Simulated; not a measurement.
Which arrangement of a defect in β-Ga2O3 is lowest?

Calculated with an electronic-structure code (density functional theory, PAW, plane waves); no spin–orbit coupling unless a column names it. Supercell Ga47O72Ge, charge +1, a = 12.277 Å, b = 9.142 Å, c = 11.621 Å, α = 90.00°, β = 103.72°, γ = 90.00°, the single k point (¼, ¼, ¼) without its symmetry partners. All starts hold the same atoms, so total energies compare directly. Each was relaxed with PBEsol in a fixed cell.

Starts (places in fractions of the cell):
- start 1: Ge started on a Ga site at (0.659, 0.333, 0.657)
- start 2: Ge started on a Ga site at (0.410, 0.500, 0.602)

Question: Which start is likely to end lowest, and by about how much?

Answer: PBEsol: start 2, by 0.04 eV over the next.

```
  start  PBEsol energy above the lowest (eV)  moment (μB; PBEsol)    nearest atoms at the end (Å)
start 1                                 0.04          0 (no spin)  O 1.88, O 1.88, O 1.89, O 1.94
start 2                                 0.00          0 (no spin)  O 1.77, O 1.77, O 1.77, O 1.79
```

The two lowest structures lie within 0.04 eV by PBEsol, inside the errors of such a cell.

Nearest atoms count from the first placed atom, else from the first vacant site. Each end is a point of small forces, not tested as a minimum, and a lower structure may exist that no start reached.

Time and hardware: 4 timed runs behind this (inputs of 120 atoms) took 5.3 to 54 s of wall time each, on one NVIDIA GB200 GPU, with 8 threads of Arm Neoverse V2. Launch command: `dft run in.yaml --threads 8 --pin off --max-ram 118750MiB --runs-dir r --events-out ev --progress --plain --backend cuda --devices 0, --max-vram 170GiB`. The hosts were shared, so the times are rough. The program was a development build.
